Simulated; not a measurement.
Method: DFT PBE, scalar-relativistic, plane waves, PAW. All cells share a 420 eV cutoff and Γ-centred k meshes spaced at most about 0.3 Å⁻¹ (about 0.25 or finer for metals, 2π included). No spin polarisation.

All energies are static (0 K, no zero-point motion).

Task: Order these relaxed structures of GaSbTe4 by energy, lowest first, with the energy over the lowest of them.
A. Space group P-6m2 (No. 187), hexagonal, a = 6.450 Å, c = 5.424 Å. Around Ga lie 3 Sb at 3.72 Å, 3 Te at 3.72 Å and 12 Te at 4.21 Å (long against covalent radii, as for large ions); Sb is surrounded by 6 Te at 3.28 Å, 3 Te at 3.72 Å and 3 Ga at 3.72 Å; Te on a site of symmetry -6m2 is surrounded by 6 Te at 3.30 Å, 3 Sb at 3.72 Å and 3 Ga at 3.72 Å; around Te on a site of symmetry mm2 lie 6 Te at 3.19–3.30 Å, 2 Sb at 3.28 Å and 4 Ga at 4.21 Å.
B. Space group P4/mmm (No. 123), tetragonal, a = 4.709 Å, c = 9.073 Å. Ga has 8 Te at 3.32 Å; Sb has 8 Te at 3.22 Å; Te has 2 Sb at 3.22 Å, 2 Ga at 3.32 Å and 4 Te at 3.33 Å.

Result: B (0 meV/atom), A (242 meV/atom). Both come from invented guesses. Even the lowest of the cells shown lies +0.12 eV/atom against the elements.

Spin–orbit coupling, which can matter for Sb and Te, is left out. Cells relaxed within their symmetry can be saddle points. Some candidate types were left out of the draw beforehand, so a known form may be missing.
